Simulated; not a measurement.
Level of theory: DFT PBE, scalar-relativistic, plane waves, PAW. Settings: cutoff 420 eV, Γ-centred meshes spaced at most about 0.3 Å⁻¹, and about 0.25 Å⁻¹ or finer for metals (2π included), Gaussian smearing. No spin polarisation.

Temperature and zero-point effects are left out.

**Question.** Which of these relaxed structures of Zn5BiO is the lowest in energy?
A. Space group P3m1 (No. 156), trigonal, a = 3.197 Å, c = 13.696 Å. Around Zn on its first site lie 3 O at 2.25 Å and 3 Zn at 2.70 Å; Zn on its second site is surrounded by 3 O at 2.22 Å and 3 Zn at 2.68 Å; Bi is surrounded by 6 Bi at 3.20 Å and 6 Zn at 3.22–3.23 Å; around O lie 6 Zn at 2.22–2.25 Å, 2 Zn at 3.17–3.26 Å and 6 O at 3.20 Å; 3 more sites not described.
B. Space group P3m1 (No. 156), trigonal, a = 3.285 Å, c = 13.545 Å. Zn on its first site has 3 O at 2.06 Å and 3 Zn at 2.81 Å; Zn on its second site is surrounded by 1 O at 1.93 Å and 3 Zn at 2.58 Å; Bi is surrounded by 6 Zn at 3.12–3.22 Å and 6 Bi at 3.29 Å; O is surrounded by 1 Zn at 1.93 Å, 3 Zn at 2.06 Å, 6 O at 3.29 Å and 3 Zn at 3.45 Å; 3 more sites not described.
C. Space group P3m1 (No. 156), trigonal, a = 5.397 Å, c = 5.420 Å. Zn on a site of symmetry 3m is surrounded by 1 O at 1.98 Å, 3 Zn at 2.75 Å and 3 Bi at 3.15 Å; around Zn on a site of symmetry m lie 1 O at 2.03 Å, 7 Zn at 2.59–2.81 Å and 2 Bi at 3.07–3.12 Å; Bi is surrounded by 9 Zn at 3.07–3.15 Å, 3 O at 3.47 Å and 3 Zn at 3.88 Å; around O lie 4 Zn at 1.98–2.03 Å, 4 Zn at 3.44–3.50 Å and 3 Bi at 3.47 Å; 1 more site not described.

**Answer.** B. The next of these, A, lies 57 meV/atom higher. Counting Bi or Zn atoms around O (for each partner element, those within 1.25 times its shortest distance or 1.15 times the sum of covalent radii, where it is the nearest in units of that sum or under 1.3; the shortest distance is added where it is long for a bond): B has O 4; A has O 6 from 2.2 Å; C has O 4. All come from invented guesses.

For metals, differences of a few meV/atom aren't resolved. These runs have no spin–orbit coupling, which can matter for Bi. Cells relaxed within their symmetry can be saddle points. Some structure types and database cells were kept out of the candidates from the start, so a known form may be missing.
